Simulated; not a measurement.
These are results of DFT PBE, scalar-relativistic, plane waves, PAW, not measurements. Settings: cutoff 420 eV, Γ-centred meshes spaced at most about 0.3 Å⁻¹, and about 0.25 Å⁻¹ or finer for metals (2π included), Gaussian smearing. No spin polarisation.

These are static total energies at zero pressure.

Problem. Order these relaxed structures of Sn2Te3Pt by energy, lowest first, with the energy over the lowest of them.
A.

```
CELL_PARAMETERS angstrom
5.83627 0.00000 0.00000
0.00000 5.83627 0.00000
0.00000 0.00000 5.66724
ATOMIC_POSITIONS crystal
Sn 0.00000 0.50000 0.50000
Sn 0.50000 0.00000 0.50000
Te 0.00000 0.00000 0.50000
Te 0.50000 0.50000 0.00000
Te 0.00000 0.00000 0.00000
Pt 0.50000 0.50000 0.50000
```

B.

```
CELL_PARAMETERS angstrom
5.78826 0.00000 0.00000
-2.89413 5.01278 0.00000
0.00000 0.00000 6.34942
ATOMIC_POSITIONS crystal
Sn 0.66667 0.33333 0.00000
Sn 0.33333 0.66667 0.00000
Te 0.00000 0.50000 0.50000
Te 0.50000 0.00000 0.50000
Te 0.50000 0.50000 0.50000
Pt 0.00000 0.00000 0.00000
```

Solution. A (0 meV/atom), B (284 meV/atom). Forms: A P4/mmm; B P6/mmm. Counting Te atoms around Pt and Sn (those within 1.25 times the shortest such distance or 1.15 times the sum of covalent radii; the shortest distance is added where it is long for a bond): A has Sn 2, Pt 2; B has Sn 6 from 3.6 Å, Pt 12 from 4.3 Å. A holds Te–Te chains (shortest 2.83 Å); B holds Te–Te nets (shortest 2.89 Å). Both come from invented guesses. The lowest form computed isn't among them: it has space group R-3m (No. 166), 29.8 Å³/atom and lies 197 meV/atom below the best shown. Even the lowest of the cells shown lies +0.20 eV/atom against the elements.

These runs have no spin–orbit coupling, which can matter for Pt and Te. Cells relaxed within their symmetry can be saddle points. Some candidate types were left out of the draw beforehand, so a known form may be missing.
